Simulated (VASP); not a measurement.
# PbHfO3 in VASP: one cell, several levels of theory

PbHfO3 built on the cubic perovskite prototype is computed at one geometry. Runs: PBE, r2SCAN. The results are then set beside those of the unnamed code for the same cell. This is a trial cell built on a prototype, not taken from a measured structure, and it needn't be the compound's ground state.

The runs shown are made with VASP 6.6.1. PAW datasets, plane waves. Simulation only: spin-unpolarised, and no claim that this is the phase found in nature.

**1. The system as given**

The cell comes from an earlier relaxation with r2SCAN in another program.

The symmetry is Pm-3m (No. 221, cubic); a = 4.132 Å in the conventional setting, 14.11 Å³ an atom. Around Pb lie 12 O at 2.92 Å; around Hf lie 6 O at 2.07 Å; around O lie 2 Hf at 2.07 Å and 4 Pb at 2.92 Å.

The structure in full:

Space group Pm-3m (No. 221). a = 4.132 Å, b = 4.132 Å, c = 4.132 Å, α = 90.00°, β = 90.00°, γ = 90.00°
| atom | site | symmetry | x | y | z |
| --- | --- | --- | --- | --- | --- |
| Pb | 1a | m-3m | 0.0000 | 0.0000 | 0.0000 |
| Hf | 1b | m-3m | 0.5000 | 0.5000 | 0.5000 |
| O | 3c | 4/mm.m | 0.5000 | 0.5000 | 0.0000 |

**2. PBE**

File INCAR:

```
ENCUT = 520.000000
SIGMA = 0.020000
EDIFF = 1.00e-07
GGA = PE
PREC = Accurate
IBRION = -1
ISIF = 2
ISMEAR = -1
NBANDS = 29
NELM = 120
NSW = 0
LASPH = .TRUE.
LCHARG = .TRUE.
LELF = .TRUE.
LWAVE = .FALSE.
LREAL = .FALSE.
```

File KPOINTS:

```
KPOINTS created by Atomic Simulation Environment
0
Gamma
6 6 6
0 0 0
```

File KPOINTS_OPT:

```
special points
5
Reciprocal
0.0000000000 0.0000000000 0.0000000000 1
0.0000000000 0.5000000000 0.0000000000 1
0.5000000000 0.5000000000 0.0000000000 1
0.5000000000 0.5000000000 0.5000000000 1
0.0000000000 0.0000000000 0.5000000000 1
```

File POSCAR:

```
Pb Hf O
 1.0000000000000000
     4.1319958750674326    0.0000000000000000    0.0000000000000000
     0.0000000000000000    4.1319958750674326    0.0000000000000000
     0.0000000000000000    0.0000000000000000    4.1319958750674326
 Pb  Hf  O
   1   1   3
Cartesian
  0.0000000000000000 -0.0000000000000000  0.0000000000000000
  2.0659979375337159  2.0659979375337159  2.0659979375337159
  2.0659979375337159  2.0659979375337159  0.0000000000000000
  2.0659979375337159  0.0000000000000000  2.0659979375337159
  0.0000000000000000  2.0659979375337159  2.0659979375337159
```

Potentials: the recommended PBE PAW datasets, 42 valence electrons in the neutral cell.

Run with:

```console
$ mpirun -np 1 vasp_std
```

Standard output, without the iteration lines:

```text
POSCAR found type information on POSCAR PbHfO
 POSCAR found :  3 types and       5 ions
 LDA part: xc-table for (Slater+PW92), standard interpolation
 POSCAR, INCAR and KPOINTS ok, starting setup
 FFT: planning ... GRIDC
 FFT: planning ... GRID_SOFT
 FFT: planning ... GRID
 WAVECAR not read
 entering main loop
 Start KPOINTS_OPT (optional k-point list driver)
k-point batch [1-5\5]
```

OSZICAR:

```text
N       E                     dE             d eps       ncg     rms          rms(c)
DAV:   1     0.437031332646E+03    0.43703E+03   -0.21861E+04  1160   0.161E+03
DAV:   2     0.265097996878E+01   -0.43438E+03   -0.40927E+03  1265   0.451E+02
DAV:   3    -0.469894282102E+02   -0.49640E+02   -0.48522E+02  1410   0.151E+02
DAV:   4    -0.490669817815E+02   -0.20776E+01   -0.20657E+01  1418   0.308E+01
DAV:   5    -0.491290057824E+02   -0.62024E-01   -0.61994E-01  1493   0.551E+00    0.637E+01
DAV:   6    -0.413007798800E+02    0.78282E+01   -0.36221E+01  1454   0.365E+01    0.523E+01
DAV:   7    -0.411391166312E+02    0.16166E+00   -0.26036E+00  1332   0.940E+00    0.332E+01
DAV:   8    -0.410968272773E+02    0.42289E-01   -0.33092E-01  1540   0.604E+00    0.918E+00
DAV:   9    -0.410793809018E+02    0.17446E-01   -0.87595E-02  1495   0.203E+00    0.192E+00
DAV:  10    -0.410794488376E+02   -0.67936E-04   -0.29267E-03  1622   0.758E-01    0.759E-01
DAV:  11    -0.410796549886E+02   -0.20615E-03   -0.75742E-04  1653   0.303E-01    0.617E-02
DAV:  12    -0.410796558766E+02   -0.88798E-06   -0.92610E-05  1625   0.136E-01    0.275E-02
DAV:  13    -0.410796569295E+02   -0.10529E-05   -0.75036E-06  1661   0.320E-02    0.448E-03
DAV:  14    -0.410796570714E+02   -0.14190E-06   -0.90647E-07  1433   0.713E-03    0.682E-03
DAV:  15    -0.410796569426E+02    0.12882E-06   -0.17401E-07  1048   0.321E-03    0.169E-03
DAV:  16    -0.410796569806E+02   -0.38041E-07   -0.28280E-08   810   0.134E-03
   1 F= -.41079657E+02 E0= -.41079657E+02  d E =-.182127E-10
       N       E                     dE             ncg
DAV:   1     0.168115635857E+04   -0.42188E+04      290
DAV:   2    -0.305179482076E+03   -0.19863E+04      331
DAV:   3    -0.515875214599E+03   -0.21070E+03      372
DAV:   4    -0.523945452949E+03   -0.80702E+01      336
DAV:   5    -0.524212030200E+03   -0.26658E+00      357
DAV:   6    -0.524223116498E+03   -0.11086E-01      410
DAV:   7    -0.524223361844E+03   -0.24535E-03      375
DAV:   8    -0.524223364940E+03   -0.30957E-05      405
DAV:   9    -0.524223364981E+03   -0.41220E-07      271
```

The lines after F= are the extra pass for the points of KPOINTS_OPT, at fixed density; their E is not a total energy.

OUTCAR, selected sections:

```text
k-points           NKPTS =     20   k-points in BZ     NKDIM =     20   number of bands    NBANDS=     29

   NELECT =      42.0000    total number of electrons

   dimension x,y,z NGX =    32 NGY =   32 NGZ =   32
   dimension x,y,z NGXF=    64 NGYF=   64 NGZF=   64

  energy-cutoff  :      520.00
  volume of cell :       70.55
      direct lattice vectors                 reciprocal lattice vectors
     4.131995875  0.000000000  0.000000000     0.242013794  0.000000000  0.000000000
     0.000000000  4.131995875  0.000000000     0.000000000  0.242013794  0.000000000
     0.000000000  0.000000000  4.131995875     0.000000000  0.000000000  0.242013794

 k-points in reciprocal lattice and weights: KPOINTS created by Atomic Simulation Env
   0.00000000  0.00000000  0.00000000       0.005
   0.16666667  0.00000000  0.00000000       0.028
   0.33333333  0.00000000  0.00000000       0.028
   0.50000000  0.00000000  0.00000000       0.014
   0.16666667  0.16666667  0.00000000       0.056
   0.33333333  0.16666667  0.00000000       0.111
   0.50000000  0.16666667  0.00000000       0.056
   0.33333333  0.33333333  0.00000000       0.056
[... 12 more k-points ...]

 E-fermi :   4.5958

 k-point     1 :       0.0000    0.0000    0.0000
  band No.  band energies     occupation
      1     -24.5306      2.00000
      2     -24.5306      2.00000
      3     -24.5306      2.00000
      4     -12.9712      2.00000
      5     -12.2769      2.00000
      6     -12.2769      2.00000
      7     -11.5385      2.00000
      8     -11.5385      2.00000
      9     -11.5385      2.00000
     10     -11.3901      2.00000
     11     -11.3901      2.00000
     12      -1.9992      2.00000
     13       1.4616      2.00000
     14       1.4616      2.00000
     15       1.4616      2.00000
     16       3.1558      2.00000
     17       3.1558      2.00000
     18       3.1558      2.00000
     19       3.6926      2.00000
     20       3.6926      2.00000
     21       3.6926      2.00000
     22       8.4169      0.00000
     23       8.4169      0.00000
     24       8.4169      0.00000
     25      10.7478      0.00000
     26      10.7478      0.00000
     27      10.7478      0.00000
     28      12.6706      0.00000
     29      12.6706      0.00000

 k-point     2 :       0.1667    0.0000    0.0000
  band No.  band energies     occupation
      1     -24.5682      2.00000
      2     -24.5295      2.00000
      3     -24.5295      2.00000
      4     -12.8527      2.00000
      5     -12.2381      2.00000
      6     -12.1596      2.00000
      7     -11.5438      2.00000
      8     -11.5438      2.00000
      9     -11.5380      2.00000
     10     -11.4313      2.00000
     11     -11.3653      2.00000
     12      -2.2501      2.00000
     13       1.5105      2.00000
     14       1.5105      2.00000
     15       1.5470      2.00000
     16       2.9643      2.00000
     17       2.9643      2.00000
     18       3.0936      2.00000
     19       3.1594      2.00000
     20       3.6445      2.00000
     21       3.6445      2.00000
     22       8.4303      0.00000
     23       8.9135      0.00000
     24       8.9135      0.00000
     25       9.4324      0.00000
     26      10.6605      0.00000
     27      10.6605      0.00000
     28      12.7773      0.00000
     29      13.6086      0.00000

 k-point     3 :       0.3333    0.0000    0.0000
  band No.  band energies     occupation
      1     -24.6416      2.00000
      2     -24.5274      2.00000
      3     -24.5274      2.00000
      4     -12.6726      2.00000
      5     -12.1456      2.00000
      6     -11.8847      2.00000
      7     -11.5545      2.00000
      8     -11.5545      2.00000
      9     -11.5369      2.00000
     10     -11.5292      2.00000
     11     -11.2661      2.00000
     12      -2.6546      2.00000
     13       0.6526      2.00000
     14       1.6001      2.00000
     15       1.6001      2.00000
     16       2.5977      2.00000
     17       2.5977      2.00000
     18       2.9744      2.00000
     19       3.5125      2.00000
     20       3.6466      2.00000
     21       3.6466      2.00000
     22       7.6039      0.00000
     23       8.4574      0.00000
     24       9.4653      0.00000
     25       9.4653      0.00000
     26      10.9587      0.00000
     27      10.9587      0.00000
     28      12.9157      0.00000
     29      14.5434      0.00000

[... the tables of k-points 4 to 20 left out ...]

  Total        1.1224047      1.1224047      1.1224047     -0.0000000     -0.0000000     -0.0000000
  in kB       25.4906224     25.4906224     25.4906224     -0.0000000     -0.0000000     -0.0000000
  external PRESSURE =      25.4906224 kB  Pullay stress =       0.0000000 kB

 POSITION                                       TOTAL-FORCE (eV/Angst)
 -----------------------------------------------------------------------------------
      0.00000      0.00000      0.00000         0.000000      0.000000      0.000000
      2.06600      2.06600      2.06600         0.000000      0.000000      0.000000
      2.06600      2.06600      0.00000         0.000000      0.000000      0.000000
      2.06600      0.00000      2.06600         0.000000      0.000000      0.000000
      0.00000      2.06600      2.06600         0.000000      0.000000      0.000000
 -----------------------------------------------------------------------------------
    total drift:                                0.000000     -0.000000     -0.000000

  FREE ENERGIE OF THE ION-ELECTRON SYSTEM (eV)
  ---------------------------------------------------
  free  energy   TOTEN  =       -41.0796569806 eV

  energy  without entropy=      -41.0796569806  energy(sigma->0) =      -41.07965698
```

Hardware: 1 MPI rank of Intel Xeon Platinum 8488C, shared host.

The levels at the points of KPOINTS_OPT are read from vasprun.xml.

Band energies at the special points (eV, zero at the top of v, the last band that the electrons fill by count):

| point | v−1 | v | c | c+1 |
| --- | --- | --- | --- | --- |
| Γ | -0.47 | -0.47 | 4.26 | 4.26 |
| X | -0.50 | -0.02 | 2.46 | 4.31 |
| M | -1.01 | 0.00 | 4.44 | 4.55 |
| R | -0.03 | -0.03 | 5.84 | 5.84 |

PBE gives an indirect gap of 2.46 eV, from M to X; the least direct gap is 2.48 eV. The pressure is 2.55 GPa; the forces vanish within 0.01 eV/Å.

Density in a lattice plane of the grid's cell (edges 4.13 and 4.13 Å, at 0.500 of the third edge), which holds Hf and O.

Ten even steps from '0' (0.03 e/Å³) to '9' (8.09 e/Å³):
```
000000001257875210000000
000000000134543100000000
000000000112221100000000
000000000001110000000000
000000000000000000000000
000000000001110000000000
211000000112221100000011
543110001233333210001134
875310011234443211001357
996311012344444321011369
875310011234443211001357
543110001233333210001134
211000000112221100000011
000000000001110000000000
000000000000000000000000
000000000001110000000000
000000000112221100000000
000000000134543100000000
000000001257875210000000
000000001368986310000000
```
Columns run along the first of these edges and rows up along the second, over one cell in 24 and 20 even steps from the bottom left corner. Atoms in the plane (fractional): Hf at (0.50, 0.50), O at (0.50, 1.00), O at (1.00, 0.50).

ELF in the same plane.

Ten even steps from '0' (0.00) to '9' (0.83):
```
000013589987678998531000
000002479999999997420000
100001257899999875210000
322110124566666542101122
665321011223332211012356
888642101234443210124688
999973113455555431137999
899985224542224542258999
579995335420002453359997
358995345410001454359985
579995335420002453359997
899985224542224542258999
999973113455555431137999
888642101234443210124688
665321011223332211012356
322110124566666542101122
100001257899999875210000
000002479999999997420000
000013589987678998531000
000013689985358998631000
```
Columns run along the first of these edges and rows up along the second, over one cell in 24 and 20 even steps from the bottom left corner. Atoms in the plane (fractional): Hf at (0.50, 0.50), O at (0.50, 1.00), O at (1.00, 0.50).

Both are smooth fields of the valence electrons: close to the nuclei they are not physical.

Outside the cores ELF peaks at 0.85 in the shell around O, 0.6 Å from O.

[end of part 1 of 2]

Wall-clock times with 5 atoms in the input: PBE single point, 33 s; r2SCAN single point, 84 s. They ran on one MPI rank of Intel Xeon Platinum 8488C. Each time covers all that its run computed. The machines were shared with other jobs, which can slow a run.
